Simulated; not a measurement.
FeAs, a known structure type with other elements, at an estimated volume

```
As Fe
1.0
     0.00000    2.55715    2.55715
     2.55715    0.00000    2.55715
     2.55715    2.55715    0.00000
As Fe
1 1
Direct
  0.50000 0.50000 0.50000
  0.00000 0.00000 0.00000
```

Level: PBE, no spin polarisation; 420 eV; 11×11×11 Γ-centred mesh; fermi-dirac occupations (width 0.1 eV); the program, fixed geometry.

**Formation energy.** 0.51 eV an atom against the elements' usual phases (free molecules for gases, crystals otherwise, with no correction for O₂ or N₂), so at this geometry it isn't bound against them. Relaxing would lower it.
**Contacts.** As–Fe at 2.56 Å: least valence density 0.34 e/Å³ and ELF 0.27 there. Both are smooth PAW fields, read partly inside the augmentation spheres.
**Electronic structure.** It is a metal, with about 4.2 states/eV a cell as the mean within 0.25 eV of the Fermi level, mostly Fe d (85 %).
**Charges.** Bader charges in e: Fe +0.42, As -0.42. In the mean Fe gives up most and As takes most.

Origin: a known structure type with other elements, at an estimated volume, so it need not be a known compound. Caveats: no spin polarisation, so a magnetic state may lie lower; atoms or cell far from equilibrium.

Timing: the run behind this (2 atoms in its input) took 13 s on one thread (processor not recorded). The program was a development build.
